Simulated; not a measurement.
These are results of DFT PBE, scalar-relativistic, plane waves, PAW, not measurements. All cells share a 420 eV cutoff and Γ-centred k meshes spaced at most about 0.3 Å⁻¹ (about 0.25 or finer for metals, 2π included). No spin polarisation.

Each guess is relaxed in cell and atoms at zero pressure, on a coarse mesh first where it starts far from rest and then on a converged one. The steps can't lower the symmetry of the start, but it can rise. Energies are static (0 K, no zero-point motion).

Two unrelaxed guesses for Nb3C2:

Guess 1.

Space group P6_3/mmc (No. 194). a = 3.432 Å, b = 3.432 Å, c = 11.772 Å, α = 90.00°, β = 90.00°, γ = 120.00°
| atom | site | symmetry | x | y | z |
| --- | --- | --- | --- | --- | --- |
| Nb | 4f | 3m. | 0.3333 | 0.6667 | 0.0785 |
| Nb | 2b | -6m2 | 0.0000 | 0.0000 | 0.2500 |
| C | 2a | -3m. | 0.0000 | 0.0000 | 0.0000 |
| C | 2c | -6m2 | 0.3333 | 0.6667 | 0.2500 |

Guess 2.

Space group Pm-3m (No. 221). a = 4.325 Å, b = 4.325 Å, c = 4.325 Å, α = 90.00°, β = 90.00°, γ = 90.00°
```
atom  site  symmetry       x       y       z
  Nb    3d    4/mm.m  0.5000  0.0000  0.0000
   C    1a      m-3m  0.0000  0.0000  0.0000
   C    1b      m-3m  0.5000  0.5000  0.5000
```

Problem. Where do they end, and which end is lower?

Solution. Guess 1 ends lower, by 1.13 eV/atom. Guess 1: P6_3/mmc at 12.0 Å³/atom → P6_3/mmc at 14.0 Å³/atom; Guess 2: Pm-3m at 16.2 Å³/atom → Pm-3m at 14.6 Å³/atom. Counting C atoms around Nb (those within 1.25 times the shortest such distance or 1.15 times the sum of covalent radii, 1.27 where that leaves under three; a plus sign parts nearer from farther groups; a slash parts the counts of unlike sites), the end of guess 1 has Nb 3/4 and the end of guess 2 has Nb 2+4. End of guess 1. Conventional cell: a = 3.510 Å, c = 13.165 Å. Around Nb on a site of symmetry 3m lie 4 C at 2.25–2.28 Å and 6 Nb at 2.91–3.02 Å; around Nb on a site of symmetry -6m2 lie 3 C at 2.03 Å; around C on a site of symmetry -3m lie 6 Nb at 2.28 Å; 1 more site not described. End of guess 2. Conventional cell: a = 4.176 Å. Around Nb lie 2 C at 2.09 Å, 4 C at 2.95 Å and 8 Nb at 2.95 Å; C on its first site has 6 Nb at 2.09 Å; C on its second site is surrounded by 12 Nb at 2.95 Å.

Cells without such a test can be saddle points. Shaken at random and relaxed again, the end of guess 2 falls into a cell with space group Cmmm (No. 65), 1.37 eV/atom lower, so it is a saddle point or a shallow minimum. Neither end is the lowest form computed: that has space group P-3m1 (No. 164) and lies 0.33 eV/atom below the better end. Some structure types and database cells were kept out of the candidates from the start, so a known form may be missing.
